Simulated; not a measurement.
# Structure search for Sn3Pb2Se5

These are results of DFT PBE, scalar-relativistic, plane waves, PAW, not measurements. All cells share a 420 eV cutoff and Γ-centred k meshes spaced at most about 0.3 Å⁻¹ (2π included). No spin polarisation.

Formation energies are uncorrected and refer to the elements' standard structures at the same level. The references include grey tin.

These are static total energies at zero pressure. Larger cells and other orderings weren't all tried, so the list isn't exhaustive. These runs have no spin–orbit coupling, which can matter for Pb. Kohn–Sham gaps at this level usually fall short of measured ones. The missing spin–orbit coupling can work the other way here. The reference form of Se is held partly by dispersion forces, which this level lacks.

Invented guesses were relaxed alike, and ends that match in structure were merged. ΔE counts from the first row. Coordination counts Se atoms around Pb and Sn (those within 1.25 times the shortest such distance or 1.15 times the sum of covalent radii, 1.27 where that leaves under three). The ends were matched against large subsets of the Crystallography Open Database and the Materials Project, so a missing match doesn't prove that a structure is unreported.

| # | reached from | type and space group | atoms | Å³/atom | coordination | ΔE (meV/atom) | gap on mesh (eV) | in databases |
| --- | --- | --- | --- | --- | --- | --- | --- | --- |
| 1 | Sn and Pb ordered on rock salt sites | Immm (No. 71) | 10 | 28.7 | Sn 6, Pb 6 | 0 | 0.07 | no match |
| 2 | Sn and Pb ordered on rock salt sites | I4/mmm (No. 139) | 10 | 28.8 | Sn 6, Pb 6 | 1 | 0.16 | no match |
| 3 | Sn and Pb ordered on rock salt sites | I4/mmm (No. 139) | 10 | 28.8 | Sn 6, Pb 6 | 1 | 0.10 | no match |

The first two are tied within the noise. The first: Space group Immm (No. 71), orthorhombic, a = 4.329 Å, b = 6.128 Å, c = 21.672 Å. Around Sn on a site of symmetry mm2 lie 6 Se at 3.04–3.06 Å; Sn on a site of symmetry mmm has 6 Se at 3.03–3.06 Å; Pb has 6 Se at 3.06–3.12 Å; Se on a site of symmetry mm2 is surrounded by 2 Sn at 3.04 Å and 4 Pb at 3.06–3.12 Å; around Se on a second site of symmetry mm2 lie 4 Sn at 3.03–3.06 Å and 2 Pb at 3.10 Å; 1 more site not described. Its energy over the elements is −0.482 eV/atom. Whether it is stable depends on the other phases of the system, which aren't compared here. An observed structure of this formula, if there is one, may be missing.

```cif
data_structure
_symmetry_space_group_name_H-M 'P 1'
_symmetry_Int_Tables_number 1
_cell_length_a 11.4670
_cell_length_b 11.4670
_cell_length_c 11.4670
_cell_angle_alpha 158.237
_cell_angle_beta 149.004
_cell_angle_gamma 38.194
_cell_volume 287.49
loop_
_atom_site_label
_atom_site_type_symbol
_atom_site_fract_x
_atom_site_fract_y
_atom_site_fract_z
_atom_site_occupancy
Sn1 Sn 0.90164 0.90164 0.00000 1
Sn2 Sn 0.50000 0.50000 0.00000 1
Sn3 Sn 0.09836 0.09836 0.00000 1
Pb1 Pb 0.30014 0.30014 0.00000 1
Pb2 Pb 0.69986 0.69986 0.00000 1
Se1 Se 0.80338 0.30338 0.50000 1
Se2 Se 0.40239 0.90239 0.50000 1
Se3 Se 0.00000 0.50000 0.50000 1
Se4 Se 0.59761 0.09761 0.50000 1
Se5 Se 0.19662 0.69662 0.50000 1
```

The second: Space group I4/mmm (No. 139), tetragonal, a = 4.333 Å, c = 30.644 Å. Sn on a site of symmetry 4mm is surrounded by 6 Se at 3.03–3.06 Å; Sn on a site of symmetry 4/mmm has 6 Se at 3.01–3.06 Å; Pb is surrounded by 6 Se at 3.06–3.14 Å; Se on a site of symmetry 4/mmm has 6 Sn at 3.03–3.06 Å; 2 more sites not described. Counting Se atoms around Pb and Sn, the first and the second both have Sn 6, Pb 6. Cells relaxed within their symmetry can be saddle points.
